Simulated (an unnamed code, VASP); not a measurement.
## Al95N95O (V_Al-O_N): VASP beside the unnamed code

One calculation is typed for both programs; each brings its own data sets. How far apart do they land? The cell is taken from a series of runs on this material, whose earlier steps may have relaxed, scaled, displaced or heated it; both programs get it as it stands.

Method: plane waves, with VASP 6.6.1 beside it; PBE, in the unnamed code.

## (1) Set-up

The cell holds 191 atoms: 95 Al, 95 N and 1 O. Its edges and angles: a = 12.521 Å, b = 12.521 Å, c = 15.054 Å, α = 90.0°, β = 90.0°, γ = 120.0°. It derives from AlN (AlN (P6_3mc)). Nearest the centre at fractional (0.417, 0.333, 0.499): O191 at 2.16 Å, N127 at 2.19 Å, N151 at 2.19 Å, N128 at 2.39 Å, N126 at 3.09 Å, Al26 at 3.10 Å, Al33 at 3.11 Å, Al57 at 3.11 Å. The cell carries charge −1.

## (2) the unnamed code: single point, PBE

The unnamed code runs on its default PAW (the set named soft_2) files.

A single point takes one fixed geometry, so differences don't come from the geometry; what else differs is listed under the comparison.

File input.yaml:

```yaml
crystal:
  lattice:
    - [12.52090485, 0.0, 0.0]
    - [-6.26045242, 10.84342168, 0.0]
    - [0.0, 0.0, 15.05394124]
  atoms:
    - { symbol: Al, position: [0.16726647579, 0.0838509218, 0.16519230546] }
    - { symbol: Al, position: [0.08404132817, 0.16769287708, 0.33159826587] }
    - { symbol: "N", position: [0.08286906754, 0.16614834008, 0.12629429283] }
    - { symbol: "N", position: [0.16725237325, 0.08379210288, 0.29298400949] }
    - { symbol: Al, position: [0.16609057472, 0.08270335942, 0.49955188932] }
    - { symbol: Al, position: [0.0849894054, 0.16742145486, 0.6659385645] }
    - { symbol: "N", position: [0.08518039289, 0.16688097305, 0.45915449377] }
    - { symbol: "N", position: [0.16789639329, 0.08341553153, 0.62546396763] }
    - { symbol: Al, position: [0.16562440405, 0.08172806636, 0.83423129902] }
    - { symbol: Al, position: [0.08290740767, 0.16638151221, 0.99941676714] }
    - { symbol: "N", position: [0.08363821163, 0.16639766358, 0.79340248582] }
    - { symbol: "N", position: [0.16546877382, 0.08255178487, 0.96113016472] }
    - { symbol: Al, position: [0.16688748136, 0.33354486904, 0.16416843965] }
    - { symbol: Al, position: [0.083719572, 0.41622277494, 0.33257664182] }
    - { symbol: "N", position: [0.08322365644, 0.41716194805, 0.12598683843] }
    - { symbol: "N", position: [0.16557798571, 0.33268318616, 0.29039171007] }
    - { symbol: Al, position: [0.1665902077, 0.33415386032, 0.49953179646] }
    - { symbol: Al, position: [0.08359760698, 0.41644000591, 0.66593594203] }
    - { symbol: "N", position: [0.08101039577, 0.41593865165, 0.45968303635] }
    - { symbol: "N", position: [0.16651685905, 0.33326660808, 0.62648576868] }
    - { symbol: Al, position: [0.16589637074, 0.33362364222, 0.83346219977] }
    - { symbol: Al, position: [0.08329518709, 0.41684763342, 0.99907496215] }
    - { symbol: "N", position: [0.08253651407, 0.41663741672, 0.79321483348] }
    - { symbol: "N", position: [0.16548748033, 0.33271374435, 0.96061902978] }
    - { symbol: Al, position: [0.16677304221, 0.58336097742, 0.16598790448] }
    - { symbol: Al, position: [0.08316706443, 0.66621503751, 0.33285331907] }
    - { symbol: "N", position: [0.08344013006, 0.66676278668, 0.12652096541] }
    - { symbol: "N", position: [0.16684471496, 0.5832684559, 0.29319806178] }
    - { symbol: Al, position: [0.16685152515, 0.58264166106, 0.49887170312] }
    - { symbol: Al, position: [0.0832355492, 0.66635627129, 0.66565489431] }
    - { symbol: "N", position: [0.08326860845, 0.666413808, 0.45992756225] }
    - { symbol: "N", position: [0.16682036732, 0.58325862909, 0.62639019711] }
    - { symbol: Al, position: [0.1667750337, 0.58334527665, 0.83219801222] }
    - { symbol: Al, position: [0.08338520845, 0.66665579237, 0.99915080743] }
    - { symbol: "N", position: [0.08341977307, 0.66672439784, 0.79296825866] }
    - { symbol: "N", position: [0.16668054419, 0.58349416232, 0.95954989724] }
    - { symbol: Al, position: [0.16664722007, 0.83317613037, 0.16625289336] }
    - { symbol: Al, position: [0.08333247564, 0.9167241791, 0.33254283763] }
    - { symbol: "N", position: [0.08349875974, 0.91657309576, 0.12697256329] }
    - { symbol: "N", position: [0.16667448287, 0.83322901682, 0.29344517242] }
    - { symbol: Al, position: [0.16645825659, 0.83279659168, 0.49917664765] }
    - { symbol: Al, position: [0.0837719395, 0.91696507573, 0.66595278627] }
    - { symbol: "N", position: [0.08309154774, 0.91640528104, 0.45979863912] }
    - { symbol: "N", position: [0.16664342219, 0.8331701425, 0.62644802939] }
    - { symbol: Al, position: [0.16673893494, 0.83336175015, 0.83243790025] }
    - { symbol: Al, position: [0.08332771542, 0.91653882502, 0.99977105485] }
    - { symbol: "N", position: [0.08258144022, 0.91584015503, 0.79314398998] }
    - { symbol: "N", position: [0.1667489057, 0.83338022394, 0.95993874551] }
    - { symbol: Al, position: [0.4167043133, 0.0838518285, 0.16519233459] }
    - { symbol: Al, position: [0.33361387978, 0.16710603209, 0.33174231634] }
    - { symbol: "N", position: [0.33371020889, 0.16730185753, 0.12544060004] }
    - { symbol: "N", position: [0.41665947143, 0.08379200866, 0.29298374383] }
    - { symbol: Al, position: [0.41673677738, 0.08271075852, 0.49954859643] }
    - { symbol: Al, position: [0.33396363392, 0.16781651207, 0.66976784968] }
    - { symbol: O, position: [0.32234251836, 0.14457243694, 0.45390883668] }
    - { symbol: "N", position: [0.41563359402, 0.08342050886, 0.62546158098] }
    - { symbol: Al, position: [0.41622068946, 0.08172970287, 0.83422915826] }
    - { symbol: Al, position: [0.33440287906, 0.16868868613, 0.99644470157] }
    - { symbol: "N", position: [0.3292280996, 0.1583414424, 0.79739200391] }
    - { symbol: "N", position: [0.4171999858, 0.08255219212, 0.96112877951] }
    - { symbol: Al, position: [0.41698871528, 0.33385552218, 0.1650596775] }
    - { symbol: Al, position: [0.33272987003, 0.41788087173, 0.33127167209] }
[... 14 lines left out ...]
    - { symbol: Al, position: [0.41748660792, 0.58393807094, 0.49967490005] }
    - { symbol: Al, position: [0.33367003412, 0.66661335697, 0.66584022247] }
    - { symbol: "N", position: [0.33377842802, 0.66883820172, 0.45967850808] }
    - { symbol: "N", position: [0.41702977536, 0.58387355197, 0.62666963089] }
    - { symbol: Al, position: [0.41643116686, 0.58437692712, 0.83342189054] }
    - { symbol: Al, position: [0.33328705165, 0.66688616793, 0.99914751805] }
    - { symbol: "N", position: [0.33341942581, 0.66772766576, 0.79314928033] }
    - { symbol: "N", position: [0.4172440147, 0.58471365553, 0.96047073164] }
    - { symbol: Al, position: [0.41676805366, 0.83334195346, 0.166003779] }
    - { symbol: Al, position: [0.33351098044, 0.91672518343, 0.33254269602] }
    - { symbol: "N", position: [0.33319225291, 0.91657305287, 0.12697324468] }
    - { symbol: "N", position: [0.41687023162, 0.83360003235, 0.2930745301] }
    - { symbol: Al, position: [0.41721055652, 0.83401309432, 0.49951377783] }
    - { symbol: Al, position: [0.33331047769, 0.91696879356, 0.66595094413] }
    - { symbol: "N", position: [0.33343420804, 0.91640632475, 0.45979887174] }
    - { symbol: "N", position: [0.41691807965, 0.83385687641, 0.62657319053] }
    - { symbol: Al, position: [0.41675186218, 0.83341702707, 0.83252631905] }
    - { symbol: Al, position: [0.33332809916, 0.91654028591, 0.99977164722] }
    - { symbol: "N", position: [0.33337436609, 0.9158415548, 0.79314236636] }
    - { symbol: "N", position: [0.41683420918, 0.83362114197, 0.95991198741] }
    - { symbol: Al, position: [0.66682486426, 0.08345722788, 0.16596047108] }
    - { symbol: Al, position: [0.58377220261, 0.16769448867, 0.33159914151] }
    - { symbol: "N", position: [0.58339747467, 0.16614801465, 0.12629222133] }
    - { symbol: "N", position: [0.6667651132, 0.08340935888, 0.29320682093] }
    - { symbol: Al, position: [0.66637416139, 0.08381629695, 0.49911635948] }
    - { symbol: Al, position: [0.58254993015, 0.16742642175, 0.66593129501] }
    - { symbol: "N", position: [0.58182183964, 0.16688244731, 0.45915281004] }
    - { symbol: "N", position: [0.66640632268, 0.0837336997, 0.62640538552] }
    - { symbol: Al, position: [0.66664156107, 0.08345260502, 0.83237506159] }
    - { symbol: Al, position: [0.58359107054, 0.16638291495, 0.99941501658] }
    - { symbol: "N", position: [0.58287445028, 0.16639696655, 0.79339789759] }
    - { symbol: "N", position: [0.66695557836, 0.08326691297, 0.95967439215] }
    - { symbol: Al, position: [0.66677478164, 0.33354444607, 0.16416997443] }
    - { symbol: Al, position: [0.5852865089, 0.41788752864, 0.33129660916] }
    - { symbol: "N", position: [0.58302327526, 0.41667059965, 0.12471282509] }
    - { symbol: "N", position: [0.66722690459, 0.33268121404, 0.29038890003] }
    - { symbol: Al, position: [0.66767404635, 0.33417884287, 0.49951278274] }
    - { symbol: Al, position: [0.58223342133, 0.41616067412, 0.66778289379] }
    - { symbol: "N", position: [0.60806802223, 0.42909968828, 0.45223931] }
    - { symbol: "N", position: [0.66685857161, 0.3332685616, 0.62647799646] }
    - { symbol: Al, position: [0.66783654947, 0.33362364965, 0.83345466996] }
    - { symbol: Al, position: [0.5814907953, 0.41584348878, 0.99602627628] }
    - { symbol: "N", position: [0.59085344275, 0.42047895237, 0.79635646329] }
    - { symbol: "N", position: [0.66734108497, 0.33271386453, 0.96061347752] }
    - { symbol: Al, position: [0.66672069832, 0.58363029507, 0.16403059097] }
    - { symbol: Al, position: [0.58324512603, 0.66636759535, 0.33172744446] }
    - { symbol: "N", position: [0.58396082438, 0.66780401147, 0.12545131804] }
    - { symbol: "N", position: [0.66721868482, 0.58493438406, 0.29036903494] }
    - { symbol: Al, position: [0.66656704532, 0.58390649915, 0.4996594532] }
    - { symbol: Al, position: [0.58303853825, 0.66595588482, 0.66623056055] }
    - { symbol: "N", position: [0.58391669035, 0.66770931053, 0.45922188981] }
    - { symbol: "N", position: [0.66695582443, 0.58386924904, 0.626664172] }
    - { symbol: Al, position: [0.66805642556, 0.58437067945, 0.83341590815] }
    - { symbol: Al, position: [0.58375949659, 0.66740042222, 0.99884755893] }
    - { symbol: "N", position: [0.58354291788, 0.66697192232, 0.79366492415] }
    - { symbol: "N", position: [0.66758421455, 0.58471181913, 0.96046660148] }
    - { symbol: Al, position: [0.66679280506, 0.83346744123, 0.16585703641] }
    - { symbol: Al, position: [0.58342736913, 0.91676306473, 0.33258906879] }
    - { symbol: "N", position: [0.58345900675, 0.91686054601, 0.1264454823] }
    - { symbol: "N", position: [0.66700978284, 0.8339012938, 0.29304470233] }
    - { symbol: Al, position: [0.66686361532, 0.8336047156, 0.49922140915] }
    - { symbol: Al, position: [0.58344226988, 0.91691597848, 0.66583270252] }
    - { symbol: "N", position: [0.58367697722, 0.91733100745, 0.45983265367] }
    - { symbol: "N", position: [0.66685945654, 0.83360177324, 0.62658851283] }
    - { symbol: Al, position: [0.66681897246, 0.83352190666, 0.83237413122] }
    - { symbol: Al, position: [0.58347100324, 0.91682991186, 0.99915811255] }
    - { symbol: "N", position: [0.58351135969, 0.91687890617, 0.79309032253] }
    - { symbol: "N", position: [0.66711752852, 0.83411826932, 0.9595901443] }
    - { symbol: Al, position: [0.91674983657, 0.08345669456, 0.16596025724] }
    - { symbol: Al, position: [0.83357794127, 0.16703674737, 0.33248235447] }
    - { symbol: "N", position: [0.83343155762, 0.1667448574, 0.12639234402] }
    - { symbol: "N", position: [0.91676490007, 0.08341044138, 0.29320758269] }
    - { symbol: Al, position: [0.91755729646, 0.0838121942, 0.49911759974] }
    - { symbol: Al, position: [0.83344300019, 0.16677140726, 0.66575099204] }
    - { symbol: "N", position: [0.83323819095, 0.16635539276, 0.45980689629] }
    - { symbol: "N", position: [0.917442839, 0.08373250152, 0.62640636071] }
    - { symbol: Al, position: [0.9169248819, 0.08345159594, 0.83237719111] }
    - { symbol: Al, position: [0.83343100668, 0.16674641839, 0.99909249233] }
    - { symbol: "N", position: [0.83328957595, 0.16646333842, 0.79302805239] }
    - { symbol: "N", position: [0.91642806532, 0.08326687912, 0.95967602615] }
    - { symbol: Al, position: [0.91685628458, 0.33359630967, 0.16585578317] }
    - { symbol: Al, position: [0.83262252768, 0.41622240392, 0.33257913655] }
    - { symbol: "N", position: [0.83405644631, 0.41716186315, 0.12598458274] }
    - { symbol: "N", position: [0.91674999933, 0.33337831148, 0.29280214801] }
    - { symbol: Al, position: [0.91655417324, 0.33299158299, 0.49958379415] }
    - { symbol: Al, position: [0.83294915245, 0.41643815739, 0.66592959558] }
    - { symbol: "N", position: [0.8350567657, 0.41593803059, 0.45968362666] }
    - { symbol: "N", position: [0.91663938469, 0.33316498072, 0.6267234634] }
    - { symbol: Al, position: [0.91671314831, 0.33331666669, 0.83240197808] }
    - { symbol: Al, position: [0.8336661939, 0.41684740946, 0.99907294215] }
    - { symbol: "N", position: [0.83421184223, 0.41663591367, 0.79321097049] }
    - { symbol: "N", position: [0.91666951438, 0.33322373346, 0.95969700577] }
    - { symbol: Al, position: [0.91670431211, 0.58336006744, 0.16598842614] }
    - { symbol: Al, position: [0.8324176648, 0.66619129479, 0.33251832271] }
    - { symbol: "N", position: [0.83421125141, 0.66711740176, 0.12608525761] }
    - { symbol: "N", position: [0.91654391817, 0.58326876322, 0.29319742268] }
    - { symbol: Al, position: [0.91590936906, 0.58264108125, 0.49886907043] }
    - { symbol: Al, position: [0.83305338615, 0.66660783077, 0.66583503618] }
    - { symbol: "N", position: [0.83518663556, 0.66884473286, 0.45967913235] }
    - { symbol: "N", position: [0.91655530028, 0.58325856204, 0.62638835859] }
    - { symbol: Al, position: [0.91668289219, 0.58334353569, 0.83219483929] }
    - { symbol: Al, position: [0.83371355014, 0.66688391883, 0.99914473581] }
    - { symbol: "N", position: [0.8344197955, 0.66772492099, 0.79314707155] }
    - { symbol: "N", position: [0.91692971695, 0.5834937588, 0.95954714782] }
    - { symbol: Al, position: [0.91669129723, 0.83334017108, 0.16600331932] }
    - { symbol: Al, position: [0.83345507512, 0.91676232871, 0.3325883424] }
    - { symbol: "N", position: [0.83351977459, 0.91686051769, 0.12644543396] }
    - { symbol: "N", position: [0.91684969188, 0.83360014991, 0.29307379417] }
    - { symbol: Al, position: [0.91692093801, 0.83401042384, 0.49951535144] }
    - { symbol: Al, position: [0.83358929043, 0.91691497935, 0.66583341012] }
    - { symbol: "N", position: [0.83377461069, 0.91733174433, 0.45983162563] }
    - { symbol: "N", position: [0.91705291826, 0.83385479501, 0.62657422338] }
    - { symbol: Al, position: [0.91677810115, 0.83341327986, 0.83252500791] }
    - { symbol: Al, position: [0.83347548919, 0.91682878914, 0.99915784918] }
    - { symbol: "N", position: [0.83348278031, 0.91687888412, 0.7930912139] }
    - { symbol: "N", position: [0.91690298654, 0.83362027854, 0.95991125527] }
  host:
    repeats: [4, 4, 3]
    atoms:
      - { symbol: Al, position: [0.66666667, 0.33333333, 0.49722245] }
      - { symbol: Al, position: [0.33333333, 0.66666667, 0.99722245] }
      - { symbol: "N", position: [0.33333333, 0.66666667, 0.37877755] }
      - { symbol: "N", position: [0.66666667, 0.33333333, 0.87877755] }
total_charge: -1
basis:
  ecutwfc: 420
  xc_grid: 2
hamiltonian:
  xc: pbe
kpoints:
  mp_grid: { grid: [1, 1, 1] }
magnetization:
  spin_polarized: true
  initial_magnetization: 1
  spin_locking: { lock_magnetization: hard }
scf:
  occupations: { method: fermi_dirac, width: 0.01 }
  max_iter: 80
  n_extra_bands: 16
  lower_state_search: "off"
output:
  forces: true
checkpoint:
  read: "../exc.ground.qm1_M1.run"
  write: "../exc0_qm1_M1.ground.l1.4.run"
  compress: false
  write_wavefunctions: false
  write_every: 100000
```

The run is started by

```console
$ dft run input.yaml --threads 4 --pin off --max-ram 18841MiB --backend cpu --events-out ev --progress --plain --runs-dir out
```

Numbers of over 12 decimals in the logs are rounded to 6 here.

Output:

```text
Warning: the band count 400 (scf.n_extra_bands) hosts the net moment |M| = 1.0000 μB (N_el = 767) but caps the reachable moment at 2·n_bands − N_el = 33.0000 μB, below the 575 bands that the automatic rule leaves for it — a moment growing past the seed, or the majority channel's smearing tail, pins there with fewer empty majority states than that count leaves; raise or omit scf.n_extra_bands unless the cap is intended
Warning: checkpoint.read: the run can stay near the saved state's solution: 191 site(s) moved relative to the saved geometry (max |Δs| = 1.361e-2 fractional); the SCF starts from the saved state under `checkpoint.density_extrapolation: transplant`, in force with no word given; its orbitals are not used off its sites. A run without `checkpoint.read` takes nothing of the state. A lower free energy from it at the same positions (and U, V and field ramp, if any), with starting moments typed, shows a solution that this start missed, and an equal or higher one rules none out (checkpoint.read, Limitations, in the input reference)
scf.n_extra_bands = 16 over 384 filled bands (N_el = 767.0): the run solves 400 bands
Engine: dft, aarch64-unknown-linux-gnu
Pseudopotentials: kind: paw
Pseudopotential: Al, paw, valence charge 3, recommended cutoff 420 eV (normal), Al.paw
Pseudopotential: N, paw, valence charge 5, recommended cutoff 420 eV (normal), N.paw
Pseudopotential: O, paw, valence charge 6, recommended cutoff 420 eV (normal), O.paw
Functional definition: PBE
  parameter kappa = 0.804
  parameter beta = 0.066725
  exchange = pbe_x(kappa = kappa, mu = beta*pi^2/3)
  correlation = pbe_c(beta = beta)
Crystal: 191 atoms, lattice volume = 2043.865 Å³
Basis set: ecut = 420 eV, 39903 PW (Γ), exchange–correlation on 180×180×216 points (8 copies of the dense FFT grid, shifted against one another)
Bands: 400, of which v1, the nominal top of the filled ones, is band 384 counted from 1 (383 counted from 0)
Symmetry: 1 space group operations
Space group: P1 (ITA 1), of the structure as read, at distance tolerance 1.3e-4 Å
Magnetic group: BNS 1.1 (UNI 1), of the structure as read, at distance tolerance 1.3e-4 Å
k-points: 1
Non-local potential: Al, projectors of the file, l = 0: 2, l = 1: 2, l = 2: 1
Non-local potential: N, projectors of the file, l = 0: 2, l = 1: 2, l = 2: 1
Non-local potential: O, projectors of the file, l = 0: 2, l = 1: 2, l = 2: 1
PAW form: soft (Blöchl's): semilocal exchange-correlation on the pseudo side does not see the compensation charge
PAW one-centre angular grid: Al, 110 points (default); XC on 64 Gauss nodes
PAW one-centre angular grid: N, 110 points (default); XC on 64 Gauss nodes
PAW one-centre angular grid: O, 110 points (default); XC on 64 Gauss nodes
Initial density: read from a saved state, or passed on in memory by an earlier SCF of this step, an earlier step, the calling program or the single point that the run made first, carried with its atoms to this geometry
Starting moments: Σ|m| = 1 μB on 191 of 191 sites; this step starts from the density that it was given
Initial wavefunctions: pseudopotential atomic-orbital guess
Functional: x = pbe(κ = 0.804, μ = 0.219515), c = pbe(β = 0.066725)
iter 1 solved again at ethr=6.73e-5 eV; its pass at ethr=3.10e-3 eV (dr2=5.16e-1 eV) is discarded
SCF iter   1: F=—  HF=-88358.333710 eV  |F-HF|=—  |Δ(HF+E_count)|=         —  Δρ=3.09e-3 (↑2.04e-3 ↓3.09e-3)  dr2=5.17e-1  dr2_m=3.70e-2  M=1.000 μB ∫|m|=1.117 μB  β_m=0.30  ethr=6.73e-5  ⟨swp⟩=4.0  Hψ=5735  notcnv=0
preconditioner: auto → Resta (q_TF=auto, 2.317 Å⁻¹)  ε∞=5.9  [insulator: Δε(μ)=0.313 eV  Ē_g=10.252 eV  σ=0.010 eV  W_gap=1.00  n_scr=436 (ndim 8)  ℏωp=22.7 eV  f_vac=0.001  D(μ)=0.00/eV (n_scr^D=0)  ε∞_Penn≈5.9]
spin=Collinear: Resta preconditioning applied to the charge; magnetization (m = ρ↑ − ρ↓) channel mixes plain (no charge-response kernel on spin).
SCF iter   2: F=—  HF=-88358.264764 eV  |F-HF|=—  |Δ(HF+E_count)|=   6.89e-2  Δρ=2.04e-3 (↑1.45e-3 ↓2.04e-3)  dr2=2.28e-1  dr2_m=2.00e-2  M=1.000 μB ∫|m|=1.114 μB  β_m=0.56  ethr=6.73e-5  ⟨swp⟩=2.0  Hψ=1382  notcnv=0
SCF iter   3: F=—  HF=-88358.239094 eV  |F-HF|=—  |Δ(HF+E_count)|=   2.57e-2  Δρ=3.09e-3 (↑5.25e-4 ↓3.09e-3)  dr2=4.34e-1  dr2_m=3.81e-2  M=1.000 μB ∫|m|=1.110 μB  β_m=0.43  ethr=2.98e-5  ⟨swp⟩=6.0  Hψ=1520  notcnv=0  defer=2
SCF iter   4: F=—  HF=-88358.221132 eV  |F-HF|=—  |Δ(HF+E_count)|=   1.80e-2  Δρ=1.15e-3 (↑3.67e-4 ↓1.15e-3)  dr2=6.21e-2  dr2_m=5.47e-3  M=1.000 μB ∫|m|=1.107 μB  β_m=0.41  ethr=2.98e-5  ⟨swp⟩=2.5  Hψ=1607  notcnv=0  defer=4
SCF iter   5: F=—  HF=-88358.218409 eV  |F-HF|=—  |Δ(HF+E_count)|=   2.72e-3  Δρ=2.22e-4 (↑1.55e-4 ↓2.22e-4)  dr2=2.80e-3  dr2_m=1.86e-4  M=1.000 μB ∫|m|=1.105 μB  β_m=0.70  ethr=8.10e-6  ⟨swp⟩=2.0  Hψ=1077  notcnv=0  defer=10
[...]
atom  27  N     -0.00007332    -0.00345120    -0.00547370
  atom  28  N     -0.00514942    -0.02243343     0.00409952
  atom  29  Al     0.04608227     0.11974290    -0.00555258
  atom  30  Al     0.00004159     0.00982425    -0.00985107
  atom  31  N     -0.00012177    -0.05128225     0.00877762
  atom  32  N     -0.00567033    -0.02709776     0.00472446
  atom  33  Al    -0.00777316     0.00713474     0.00972059
  atom  34  Al     0.00004735    -0.00213530     0.00732990
  atom  35  N     -0.00008017     0.00033733     0.00092740
  atom  36  N      0.00143736    -0.00212737    -0.01055090
  atom  37  Al    -0.00008583     0.00701125     0.01515094
  atom  38  Al     0.00142858     0.01700419     0.03683943
  atom  39  N     -0.00488195    -0.00494912    -0.02161017
  atom  40  N     -0.00005914    -0.01698136    -0.01700838
[...]
atom 187  N     -0.00408191    -0.00255547     0.03658159
  atom 188  Al    -0.01048970    -0.00116949     0.00439696
  atom 189  Al    -0.00422026    -0.00275642     0.00898225
  atom 190  N      0.00589839     0.00178522     0.00467464
  atom 191  N      0.00249641     0.00097115    -0.01209454
  max |Σ_I F_I| component: 1.82e-4 eV/Å
```

Elapsed: 58 s, on 4 threads of Arm Neoverse V2, shared host; peak memory 5.1 GiB.

(Continued in part 2 of 2.)

[Lines on the potential files, build, host, timing and source positions are cut from VASP's logs without a mark.]

[Logs are printed without paths, hosts, clocks, repeated set-up lines and the standing remarks that a program may print on its own settings, such as how far it seeks lower states.]

[Hosts, paths, dates, database ids (printed as entryN), source tags and the programs' standing remarks are cut or masked in the printed files.]

[VASP runs that did not converge can be left out without a line of their own.]
